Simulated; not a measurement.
Method: DFT PBE, scalar-relativistic, plane waves, PAW. All cells share a 420 eV cutoff and Γ-centred k meshes spaced about 0.3 Å⁻¹ or finer (0.25 for metals, 2π included). No spin polarisation.

Structures of Ta4Al, relaxed with PBE:

A.

Space group I4/m (No. 87). a = 7.196 Å, b = 7.196 Å, c = 3.483 Å, α = 90.00°, β = 90.00°, γ = 90.00°
```json
{"atom": "Ta", "site": "8h", "symmetry": "m..", "x": "0.8017", "y": "0.5961", "z": "0.0000"}
{"atom": "Al", "site": "2a", "symmetry": "4/m..", "x": "0.0000", "y": "0.0000", "z": "0.0000"}
```

B.

Space group Fmmm (No. 69). a = 3.409 Å, b = 4.584 Å, c = 22.779 Å, α = 90.00°, β = 90.00°, γ = 90.00°
```csv
atom,site,symmetry,x,y,z
Ta,8i,mm2,0.0000,0.0000,0.1987
Ta,8i,mm2,0.5000,0.0000,0.0973
Al,4a,mmm,0.0000,0.0000,0.0000
```

C.

Space group I4/mmm (No. 139). a = 3.403 Å, b = 3.403 Å, c = 15.291 Å, α = 90.00°, β = 90.00°, γ = 90.00°
```
atom  site  symmetry       x       y       z
  Ta    4e       4mm  0.0000  0.0000  0.1968
  Ta    4e       4mm  0.5000  0.5000  0.0956
  Al    2a     4/mmm  0.0000  0.0000  0.0000
```

With PBE the energies per atom relative to A are: B −28 meV, C −63 meV.

Problem. Does r2SCAN, as single points on these cells at 500 eV, keep the order?

Solution. The order stays C < B < A.

```csv
cell,group,"coarse PBE screen (meV/atom, to 10)","PBE, fine mesh (meV/atom)",r2SCAN at the PBE cell (meV/atom),r2SCAN pressure (GPa),gap PBE (eV),gap r2SCAN (eV)
A,I4/m,0,0,0,-2.2,0.00,0.00
B,Fmmm,-30,-28,-15,-2.6,0.00,0.00
C,I4/mmm,-60,-63,-55,-2.5,0.00,0.00
```

Energies count from A, gaps are read on the mesh, and pressure is positive in compression.

For metals, differences of a few meV/atom aren't resolved. These runs have no spin–orbit coupling, which can matter for Ta. With atoms moved at random, A, B and C came back.

Wall time of the runs, where recorded: r2SCAN single point (3 runs, 5 atoms), 34 to 63 s each on one thread; PBE cell relaxation (3 runs, 5 atoms), 73 s to 4.3 min each on one thread; PBE phonon run, 5.6 min on 3 threads. They ran on Intel Xeon at 2.7 GHz. Launch command of the longest: `dft run input.yaml --threads 3 --pin off --max-ram 7680MiB --backend cpu --events-out ev --progress --plain --runs-dir out`. The times give a sense of scale, and aren't a controlled comparison. The hosts were shared, and the program was a development build.
